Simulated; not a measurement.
## ThCr2Si2-type LaPt₂Si₂

Level of theory: DFT, r²SCAN, scalar-relativistic, no spin polarisation; plane waves to 500 eV with PAW datasets, 10×10×10 k-mesh, Gaussian smearing of 0.05 eV; PAW files: the program's generated set soft_2.

```xyz
5
Lattice="-2.1470 2.1470 4.9815 2.1470 -2.1470 4.9815 2.1470 2.1470 -4.9815" Properties=species:S:1:pos:R:3 pbc="T T T"
La    0.0000    0.0000    0.0000
Pt    0.0000    2.1470    2.4907
Pt    2.1470    0.0000    2.4907
Si    0.0000    0.0000    3.7424
Si    0.0000    0.0000    6.2206
```

The start was a prototype's sites filled with these elements; the Crystallography Open Database holds the compound in this structure.

Q: Which orbitals carry the states at the Fermi level, and how many states are there?

A: Within 0.1 eV of it: Pt 5d 36 %, Si 3p 27 %, La 5d 25 % (shares among the projected shells). The density of states at the Fermi level is about 2.7 states/eV per cell, averaged over 0.3 eV.

Density of states (tetrahedra, averaged over 0.4 eV; states/eV per cell of 5 atoms; energy in eV from the Fermi level; projections on Löwdin-orthogonalised atomic orbitals, summed over sites):

| E | total | Pt 5d | La 4f | La 5d | Si 3p | Si 3s |
| --- | --- | --- | --- | --- | --- | --- |
| -5.65 | 4.2 | 2.6 | 0.0 | 0.2 | 1.1 | 0.0 |
| -5.25 | 4.8 | 3.2 | 0.0 | 0.2 | 1.1 | 0.0 |
| -4.85 | 6.3 | 4.4 | 0.0 | 0.3 | 1.2 | 0.0 |
| -4.45 | 6.7 | 5.0 | 0.0 | 0.3 | 1.1 | 0.1 |
| -4.05 | 5.8 | 4.4 | 0.0 | 0.3 | 0.7 | 0.1 |
| -3.65 | 7.4 | 6.0 | 0.0 | 0.3 | 0.6 | 0.1 |
| -3.25 | 7.2 | 6.0 | 0.0 | 0.2 | 0.6 | 0.1 |
| -2.85 | 3.7 | 2.8 | 0.0 | 0.1 | 0.5 | 0.1 |
| -2.45 | 1.5 | 0.9 | 0.0 | 0.1 | 0.3 | 0.1 |
| -2.05 | 0.8 | 0.4 | 0.0 | 0.1 | 0.3 | 0.1 |
| -1.65 | 2.6 | 0.7 | 0.0 | 0.6 | 0.8 | 0.2 |
| -1.25 | 1.9 | 0.5 | 0.0 | 0.3 | 0.6 | 0.1 |
| -0.85 | 2.1 | 0.7 | 0.0 | 0.5 | 0.6 | 0.1 |
| -0.45 | 4.5 | 2.1 | 0.1 | 0.8 | 1.1 | 0.1 |
| -0.05 | 2.7 | 1.0 | 0.1 | 0.6 | 0.7 | 0.1 |
| 0.35 | 2.0 | 0.6 | 0.1 | 0.5 | 0.5 | 0.1 |
| 0.75 | 1.7 | 0.4 | 0.2 | 0.5 | 0.4 | 0.1 |
| 1.15 | 1.3 | 0.3 | 0.2 | 0.4 | 0.4 | 0.0 |
| 1.55 | 1.5 | 0.2 | 0.4 | 0.3 | 0.3 | 0.0 |
| 1.95 | 2.8 | 0.2 | 0.9 | 0.8 | 0.3 | 0.2 |
| 2.35 | 6.0 | 0.2 | 3.8 | 0.8 | 0.4 | 0.2 |
| 2.75 | 23.6 | 0.3 | 21.5 | 1.0 | 0.3 | 0.1 |
| 3.15 | 4.8 | 0.2 | 3.3 | 0.7 | 0.1 | 0.3 |
| 3.55 | 4.7 | 0.2 | 2.0 | 1.2 | 0.4 | 0.4 |
| 3.95 | 4.1 | 0.2 | 0.9 | 1.6 | 0.5 | 0.3 |
| 4.35 | 3.9 | 0.2 | 0.4 | 1.8 | 0.7 | 0.3 |
| 4.75 | 4.8 | 0.3 | 0.2 | 2.3 | 1.0 | 0.2 |
| 5.15 | 4.0 | 0.2 | 0.2 | 1.5 | 1.0 | 0.2 |

With 55 valence electrons in the calculation's cell and no magnetic order, the bands, two electrons each, can't all be full or empty: band theory demands a metal. (Only strong correlation, outside this picture, could make a Mott insulator of it.)

These numbers lack spin–orbit coupling. Spin polarisation wasn't tried.

The r2SCAN single point behind this (5 atoms in its input) needed 40 s (wall time) on 4 threads of Intel Xeon Platinum 8488C (Sapphire Rapids), with a peak memory of 1.4 GiB. Command: `dft run input.yaml --threads 4 --pin off --max-ram 8192MiB --backend cpu --events-out ev --progress --plain --runs-dir out`. The host was shared, and the program was a development build.
